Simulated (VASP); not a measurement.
# Settings for H₂Te: NMR shieldings

H₂Te, molecule in box, 3 atoms in the cell. PBE, GIPAW shieldings; PAW potentials Te_GW, H_GW (PBE set). VASP 6.6.1.

Wanted: isotropic shielding within 10 ppm; span within 20 ppm.

Isolated molecule: yes.

POSCAR of the starting run:
```
TeH2
1.0
    9.4200000000      0.0000000000      0.0000000000
    0.0000000000      9.9200000000      0.0000000000
    0.0000000000      0.0000000000      8.8000000000
Te H
1 2
Direct
    0.5754034002      0.4331098760      0.5448977273
    0.5406581720      0.5967389123      0.5457045455
    0.4245965998      0.4032610877      0.4542954545
```

The series start from ENCUT (eV): 450; Vacuum around the molecule (Å): 8; EDIFF (eV): 1e-8; PREC: Accurate; Projectors: LREAL = F, NLSPLINE = T; LNMR_SYM_RED: yes; ALGO: Normal. Each series keeps the choices made before it, and each single choice may use up half of a tolerance.

## ENCUT (eV)

| ENCUT (eV) | Isotropic shielding, largest deviation (ppm) | Span, largest deviation (ppm) | Time (s) |
|---|---|---|---|
| 300 | 26 | 23 | 23 |
| 400 | 9 | 8 | 43 |
| 450 | 5 | 5 | 66 |
| 550 | 2 | 2 | 67 |
| 600 | 1 | 1 | 76 |
| 750 (reference) | 0 | 0 | 107 |

Chosen: 550, the loosest value from which every tighter one stays within half of the tolerance.

## Vacuum around the molecule (Å)

| Vacuum around the molecule (Å) | Isotropic shielding, largest deviation (ppm) | Span, largest deviation (ppm) | Time (s) |
|---|---|---|---|
| 6 | 393 | 91 | 32 |
| 8 | 39 | 14 | 67 |
| 10 | 4 | 1 | 139 |
| 12 (reference) | 0 | 0 | 260 |

Chosen: 10.

## EDIFF (eV)

| EDIFF (eV) | Isotropic shielding, largest deviation (ppm) | Span, largest deviation (ppm) | Time (s) |
|---|---|---|---|
| 0.0001 | 44 | 89 | 93 |
| 1e-5 | 17 | 37 | 105 |
| 1e-6 | 9 | 19 | 112 |
| 1e-7 | 2 | 5 | 122 |
| 1e-8 | 0 | 1 | 139 |
| 1e-9 (reference) | 0 | 0 | 140 |

Chosen: 1e-7.

## PREC

| PREC | Isotropic shielding, largest deviation (ppm) | Span, largest deviation (ppm) | Time (s) |
|---|---|---|---|
| Accurate | 0 | 0 | 122 |
| Normal | 0 | 0 | 57 |

Chosen: Normal, the fastest of those that stay within half of the tolerance.

## Projectors

| Projectors | Isotropic shielding, largest deviation (ppm) | Span, largest deviation (ppm) | Time (s) |
|---|---|---|---|
| LREAL = F, NLSPLINE = T | 0 | 0 | 57 |
| LREAL = Auto | 0 | 0 | 54 |
| LREAL = F, NLSPLINE = F | 0 | 0 | 58 |

Chosen: LREAL = F, NLSPLINE = T; no other choice that stays within half of the tolerance saves 30 % of the time.

## LNMR_SYM_RED

| LNMR_SYM_RED | Isotropic shielding, largest deviation (ppm) | Span, largest deviation (ppm) | Time (s) |
|---|---|---|---|
| yes | 0 | 0 | 57 |
| no | 0 | 0 | 56 |

Chosen: yes.

## ALGO

| ALGO | Isotropic shielding, largest deviation (ppm) | Span, largest deviation (ppm) |
|---|---|---|
| Normal | 0 | 0 |
| Fast | 0 | 0 |
| All | 0 | 0 |

Chosen: Normal.

Also changed on the way: Vacuum (Å): from 8 to 10.

A joint check of all choices isn't shown.

## The input

INCAR:
```
SYSTEM = TeH2
GGA      = PE             ! functional
PREC     = Normal         ! precision mode
ENCUT    = 550            ! plane-wave cutoff, eV
EDIFF    = 1E-7           ! SCF threshold, eV
LREAL    = .False.        ! projectors in reciprocal space
LASPH    = .True.         ! aspherical terms in the spheres
ALGO     = Normal         ! electronic algorithm
NELM     = 120            ! most SCF steps
LWAVE    = .False.        ! write WAVECAR
LCHARG   = .False.        ! write CHGCAR
LCHIMAG  = .True.       
LNMR_SYM_RED= .True.       
NLSPLINE = .True.       
ISMEAR   = 0              ! smearing method
SIGMA    = 0.01           ! smearing width, eV
```

KPOINTS:
```
k-points
0
Gamma
  1 1 1
```

POSCAR:
```
TeH2
1.0
   11.4200000000      0.0000000000      0.0000000000
    0.0000000000     11.9200000000      0.0000000000
    0.0000000000      0.0000000000     10.8000000000
Te H
1 2
Direct
    0.5621979011      0.4443330512      0.5365833333
    0.5335376515      0.5805075512      0.5372407407
    0.4378020989      0.4194924488      0.4627592593
```

Commands:
```
cat potpaw_PBE.64/Te_GW/POTCAR potpaw_PBE.64/H_GW/POTCAR > POTCAR
mpirun -np 4 vasp_std > vasp.out
```

Limits: The response is non-relativistic, which costs accuracy next to heavy atoms.

The chosen input took VASP 6.6.1 57 s on 4 cores (AMD EPYC 9R14 (Zen 4)), a shared host.

## An input that fails: the Gamma-only program

VASP's message: The Gamma-only version (vasp_gam) does not support the use of LCHIMAG = .TRUE.. Please use vasp_std or vasp_ncl.

Changes against the starting input:
```
- vasp_std
+ vasp_gam
(KPOINTS)
-k-points
+Automatic mesh
+  0 0 0
```
